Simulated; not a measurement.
Input and command of a plane-wave DFT calculation:

```yaml
crystal:
  lattice:
    - [4.9161580057, 0.0, 0.0]
    - [0.0, 4.9161580057, 0.0]
    - [0.0, 0.0, 4.9161580057]
  atoms:
    - { symbol: Ti, position: [0.0, 1.0, 0.0] }
    - { symbol: Ti, position: [0.5, 0.5, 0.5] }
    - { symbol: Rh, position: [1.0, 0.5, 0.25] }
    - { symbol: Rh, position: [1.0, 0.5, 0.75] }
    - { symbol: Rh, position: [0.25, 0.0, 0.5] }
    - { symbol: Rh, position: [0.75, 0.0, 0.5] }
    - { symbol: Rh, position: [0.5, 0.75, 0.0] }
    - { symbol: Rh, position: [0.5, 0.25, 1.0] }
basis:
  ecutwfc: 420
kpoints:
  mp_grid: { grid: [6, 6, 6] }
hamiltonian:
  xc: pbe
scf:
  occupations: { method: gaussian, width: 0.1 }
output:
  forces: true
  stress: true
  eigenvalues: true
```

```bash
dft run input.yaml --threads 1 --pin off --max-ram 2560MiB --backend cpu --events-out ev --progress --plain --runs-dir out
```

Processor: Arm Neoverse V2, 1 thread, on a host shared with other jobs.

**Question.** How long does it run, and how much memory does it take?

**Answer.** About 7.6 s on 1 thread of Arm Neoverse V2 (shared host), peak memory 0.45 GiB. It solves 76 bands at 20 k points (the mesh reduced by the symmetry that the task leaves, which can be less than the crystal's) with about 2325 plane waves, in 7 SCF iterations.
